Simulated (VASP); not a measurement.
Crystal: Be2Fe.

```
Be Fe
1.0
     0.00000    2.27404    2.27404
     2.27404    0.00000    2.27404
     2.27404    2.27404    0.00000
Be Fe
2 1
Direct
  0.25000 0.25000 0.25000
  0.75000 0.75000 0.75000
  0.00000 0.00000 0.00000
```

The cell was built by a generator and needn't be a form met in nature.

The cell isn't the ideal one: species swapped into the SrF2 type (Fm-3m, No. 225).

- Program: VASP 6.6.1
- Task: relaxation of cell and atoms
- Functional: PBE
- Potentials or basis: VASP PAW PBE potentials, release 64 (Be, Fe)
- Cutoff: 600 eV
- k mesh: 6 × 6 × 6
- Occupations: gaussian, width 0.1 eV
- Spin: collinear spin, typed start
- Starting moments: [0.0, 0.0, 4.0] μB

At the start: pressure 64.3 GPa; volume 7.84 Å³/atom.

Problem. How do energy, volume and symmetry change on relaxing?

Solution. Over 4 steps the energy falls by 486.7 meV/atom and the volume is 11.10 Å³/atom (+41.6 %); space group Fm-3m (No. 225, to 0.05 Å); moment 1.65 μB per cell.

The path:
| step | energy change (eV) | largest force (eV/Å) | pressure (GPa) | volume (Å³) |
| --- | --- | --- | --- | --- |
| 1 | 0.0000 | 0.0000 | 64.31 | 23.52 |
| 2 | -1.3983 | 0.0000 | -6.93 | 35.94 |
| 3 | -1.4583 | 0.0000 | 1.35 | 32.85 |
| 4 | -1.4600 | 0.0000 | -0.10 | 33.30 |

Final structure:
```cif
data_structure
_symmetry_space_group_name_H-M 'P 1'
_symmetry_Int_Tables_number 1
_cell_length_a 3.6113
_cell_length_b 3.6113
_cell_length_c 3.6113
_cell_angle_alpha 60.000
_cell_angle_beta 60.000
_cell_angle_gamma 60.000
_cell_volume 33.30
loop_
_atom_site_label
_atom_site_type_symbol
_atom_site_fract_x
_atom_site_fract_y
_atom_site_fract_z
_atom_site_occupancy
Be1 Be 0.25000 0.25000 0.25000 1
Be2 Be 0.75000 0.75000 0.75000 1
Fe1 Fe 0.00000 0.00000 0.00000 1
```

Caveat: the k mesh is coarse (spacing up to 0.40 Å⁻¹), so the values aren't converged; the volume moved by over 15 % at a fixed basis, so the end points are rough.

Time and hardware: the PBE cell relaxation behind this (3 atoms in its input) took 38 s on one MPI rank of Intel Xeon 6975P-C (Granite Rapids). Command: `mpirun -np 1 vasp_std > vasp.out`. The host was shared with other jobs, which can slow a run.
